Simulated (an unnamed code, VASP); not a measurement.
# SrTe: VASP beside the unnamed code

```xyz
2
Lattice="0.0000 3.7248 3.7248 3.7248 0.0000 3.7248 3.7248 3.7248 0.0000" Properties=species:S:1:pos:R:3 pbc="T T T"
Sr    0.0000    0.0000    0.0000
Te    1.8624    1.8624    1.8624
```

The cell was built by a generator and needn't be a form met in nature.

Alike in both runs: task single point; functional HSE06; k mesh 4 × 4 × 4; no spin polarisation.

|  | VASP | unnamed code |
| --- | --- | --- |
| version | VASP 6.6.1 | unnamed code |
| potentials or method | VASP PAW PBE potentials, release 64 (Sr_sv, Te) | plane waves, PAW |
| plane-wave cutoff (eV) | 520 | 420 |
| occupations | gaussian, width 0.01 eV | fixed |
| valence electrons in the cell | 16 | 26 |

The unnamed code gave:

```
gap on the k mesh at the Fermi level (eV) : 3.56
pressure (GPa)                            : 0.0
```

Estimate VASP's values.

gap on the k mesh at the Fermi level (eV): 3.53; pressure (GPa): 0.0.

The two sets of potentials don't hold the same shells in valence. The unnamed code warned: «stress_exchange_threshold_loose».

Caveats: the PAW data sets were made with another functional, which shifts forces and pressure a little (VASP); spin-orbit coupling is left out, which moves the levels of the heavy elements. A k mesh can miss the band edges.

Run times:

|  | VASP | unnamed code |
| --- | --- | --- |
| wall time | not given | 8.7 s |
| run on | 1 core | 4 threads |
| processor | Intel Xeon Platinum 8488C (Sapphire Rapids) | Arm Neoverse V2 |
| launch command | `mpirun -np 1 vasp_std > vasp.out` | `dft run input.yaml --threads 4 --pin off --max-ram 3686MiB --backend cpu --events-out ev --progress --plain --runs-dir out` |

Each time is that of a single run on a shared host, so it is rough. A run may also have computed things that aren't shown. The unnamed code was a development build.
